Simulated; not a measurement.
input.yaml

```yaml
crystal:
  lattice:
    - [2.5116607023, 0.0, 0.0]
    - [-1.2558303511, 2.1751619739, 0.0]
    - [0.0, 0.0, 4.1802287603]
  atoms:
    - { symbol: C, position: [0.3333333333, 0.6666666667, 0.0627282291] }
    - { symbol: C, position: [0.6666666667, 0.3333333333, 0.5627282291] }
    - { symbol: C, position: [0.3333333333, 0.6666666667, 0.4372717709] }
    - { symbol: C, position: [0.6666666667, 0.3333333333, 0.9372717709] }
hamiltonian:
  xc: pbe
  pseudopotentials:
    kind: paw
    paw:
      C: "pseudopotentials/C.paw"
basis:
  ecutwfc: 420
  fft_grid_basis: typed
kpoints:
  mp_grid: { grid: [12, 12, 7], shift: [0, 0, 0] }
magnetization:
  spin_polarized: false
scf:
  occupations: { method: fermi_dirac, width: 0.05 }
  lower_state_search: "off"
output:
  stress: true
  write_density: true
  write_potential: true
  elf: true
  volumetric_format: npy
```

Output

```
Engine: dft, x86_64-unknown-linux-gnu
Pseudopotentials: kind: paw
Pseudopotential: C, paw, valence charge 4, recommended cutoff 420 eV (normal) 
Functional definition: PBE
  parameter kappa = 0.804
  parameter beta = 0.06672455060314922
  exchange = pbe_x(kappa = kappa, mu = beta*pi^2/3)
  correlation = pbe_c(beta = beta)
Crystal: 4 atoms, lattice volume = 22.838 Å³
Basis set: ecut = 420 eV, 427 PW (Γ)
Bands: 12, of which v1, the nominal top of the filled ones, is band 8 counted from 1 (7 counted from 0)
Symmetry: 24 space group operations
Space group: P63/mmc (ITA 194), of the structure as read, at distance tolerance 2.8e-5 Å
k-points: 76 of 1008
Non-local potential: C, projectors of the file, l = 0: 2, l = 1: 2, l = 2: 1
PAW form: soft (Blöchl's): semilocal exchange-correlation on the pseudo side does not see the compensation charge
PAW one-centre angular grid: C, 110 points (default); XC on 64 Gauss nodes
Initial density: superposition of atomic densities (neutral atoms: chi_scale 0, normalization atom), corrected by the library's trained network
Initial wavefunctions: pseudopotential atomic-orbital guess
Functional: x = pbe(κ = 0.804, μ = 0.2195149727645171), c = pbe(β = 0.06672455060314922)
SCF iter   1: F=—  HF=-1003.133549 eV  |F-HF|=—  |Δ(HF+E_count)|=         —  Δρ=3.84e-3  dr2=1.61e-3  ethr=1.77e-3  ⟨swp⟩=5.7  Hψ=5318  notcnv=0
SCF iter   2: F=—  HF=-1003.133176 eV  |F-HF|=—  |Δ(HF+E_count)|=   3.73e-4  Δρ=1.69e-3  dr2=2.43e-4  ethr=1.00e-5  ⟨swp⟩=1.9  Hψ=1882  notcnv=0
SCF iter   3: F=—  HF=-1003.133239 eV  |F-HF|=—  |Δ(HF+E_count)|=   6.30e-5  Δρ=2.41e-4  dr2=3.18e-6  ethr=1.52e-6  ⟨swp⟩=2.5  Hψ=1516  notcnv=0
SCF iter   4: F=—  HF=-1003.133243 eV  |F-HF|=—  |Δ(HF+E_count)|=   3.43e-6  Δρ=2.05e-5  dr2=8.35e-8  ethr=1.98e-8  ⟨swp⟩=2.6  Hψ=1498  notcnv=0
iter 5 did not close the SCF: its close was put off for the readings that it lacked (scf_convergence_deferred on its scf_iter line)
SCF iter   5: F=-1003.133243 eV  HF=-1003.133243 eV  |F-HF|=1.10e-10  |Δ(HF+E_count)|=   2.31e-8  Δρ=4.81e-6  dr2=3.92e-9  ethr=5.22e-10  ⟨swp⟩=2.4  Hψ=1533  notcnv=0
SCF iter   6: F=-1003.133243 eV  HF=-1003.133243 eV  |F-HF|=7.84e-12  |Δ(HF+E_count)|=  6.09e-10  Δρ=5.54e-7  dr2=3.66e-11  ethr=2.45e-11  ⟨swp⟩=5.0  Hψ=4649  notcnv=0
SCF 1 converged in 6 iterations: F = -1003.133243 eV  dr2 = 3.66e-11
SCF converged after 6 iterations
Free energy (F): -1003.133243 eV
Harris-Foulkes:  -1003.133243 eV  (|F-HF|=7.84e-12)
Internal energy: -1003.133243 eV  (E = F + TS)
E sigma→0 (E₀):  -1003.133243 eV
Fermi energy:    15.159053 eV
--- Per-component energies (eV) ---
  E_band       = 68.180189
  E_kinetic    = 368.241757
  E_local      = -247.587678  (includes V_loc(G=0)·N_el)
  E_nonlocal   = 106.558051
  E_hartree    = 54.589427
  E_xc         = -194.678174
  E_vxc        = -241.674022  (∫ρ·V_xc dr)
  E_paw        = -396.795978  (= ΣΔE_a)
  E_vpaw       = -26.536861  (= ΣTr[D̂ρ^β])
  E_aug_tail   = 0.000034  (compensation charges beyond the density's cutoff)
  E_ewald      = -693.460681
  E_smearing   = -0.000000  (= −TS)
  E_closure    = -0.000000  (closes the sum)
  Σ components = -1003.133243   (vs F -1003.133243, Δ=0.00e0)
--- Stress (GPa, compression-positive) ---
       -0.056740      -0.000000       0.000000
       -0.000000      -0.056740       0.000000
        0.000000       0.000000       0.042088
  P = ⅓ Tr σ = -0.0238 GPa (-0.238 kbar)
--- Band table (eV; the first three rows and the last of 76) ---
  k-point 0: bands = ["-8.2155", "-2.6759", "-0.1326", "10.4136", "10.4136", "13.0096", "13.4810", "13.4810", "18.4512", "18.4512", "18.8181", "21.5160"]
  k-point 1: bands = ["-8.0782", "-3.5496", "0.9745", "10.5213", "10.5213", "12.0981", "13.2379", "13.2379", "18.7156", "18.7156", "19.3299", "21.4967"]
  k-point 2: bands = ["-7.6677", "-4.8733", "2.9889", "10.0728", "10.8368", "10.8368", "12.6578", "12.6578", "19.3801", "19.3801", "20.2067", "21.4209"]
  k-point 75: bands = ["-0.1917", "-0.1917", "1.2057", "1.2057", "3.6238", "4.4614", "9.0853", "9.0853", "21.0311", "21.0311", "21.2963", "23.8213"]
```

Launched by

```sh
dft run input.yaml --threads 1 --pin off --max-ram 3584MiB --backend cpu --events-out ev --progress --plain --runs-dir out
```

On 1 thread of Intel(R) Xeon(R) Platinum 8259CL CPU @ 2.50GHz (Skylake/Cascade Lake) (shared host) this took about 2.4 s of wall time and 2.4 s of CPU time.
